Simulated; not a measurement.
# LaI: the cost of one run

Method: DFT PBEsol, scalar-relativistic.

## Step 1: Starting point

The structure is hexagonal, space group P6_3/mmc (No. 194). Conventional cell: a = 3.929 Å, b = 3.929 Å, c = 9.712 Å, α = 90.00°, β = 90.00°, γ = 120.00°. La (site symmetry -3m) has 6 I at 3.32 Å as nearest neighbours. I (site symmetry -6m2) is surrounded by 6 La at 3.32 Å.

As a file:

```
La I
1.0
     3.92920    0.00000    0.00000
    -1.96460    3.40279    0.00000
     0.00000    0.00000    9.71200
La I
2 2
Direct
  0.00000 0.00000 0.00000
  0.00000 0.00000 0.50000
  0.33333 0.66667 0.25000
  0.66667 0.33333 0.75000
```

Atoms are numbered in the order of the input: La1, La2, I3, I4.

## Step 2: The deformed structure

Space group P6_3/mmc before, P6_3/mmc after.

## Step 3: All-electron LAPW

Input file input.yaml:

```yaml
crystal:
  lattice:
    - [4.0077853177, 0.0, 0.0]
    - [-2.0038926588, 3.470843898, 0.0]
    - [0.0, 0.0, 9.712]
  atoms:
    - { symbol: La, position: [0.0, 0.0, 0.0] }
    - { symbol: La, position: [0.0, 0.0, 0.5] }
    - { symbol: I, position: [0.3333333333, 0.6666666667, 0.25] }
    - { symbol: I, position: [0.6666666667, 0.3333333333, 0.75] }
kpoints:
  mp_grid: { grid: [8, 8, 3] }
  band_path:
    path:
      - [0.0, 0.0, 0.0]
      - [0.5, 0.0, 0.0]
      - [0.3333333333, 0.3333333333, 0.0]
      - [0.0, 0.0, 0.0]
      - [0.0, 0.0, 0.5]
      - [0.5, 0.0, 0.5]
      - [0.3333333333, 0.3333333333, 0.5]
      - [0.0, 0.0, 0.5]
      - [0.5, 0.0, 0.5]
    npoints: 5
scf:
  occupations: { method: fermi_dirac, width: 0.02 }
hamiltonian:
  xc: pbesol
  pseudopotentials: { kind: all_electron, lapw: { basis_error: 0.001 } }
output:
  forces: true
  stress: true
  eigenvalues: true
```

Launch:

```console
dft run input.yaml --threads 1 --pin off --max-ram 4096MiB --backend cpu --events-out ev --progress --plain --runs-dir out
```

**Question.** How long does this run take on 1 thread of Arm Neoverse V2, shared host, and how much memory does it need?

About 41 s, with a peak of 0.39 GiB.
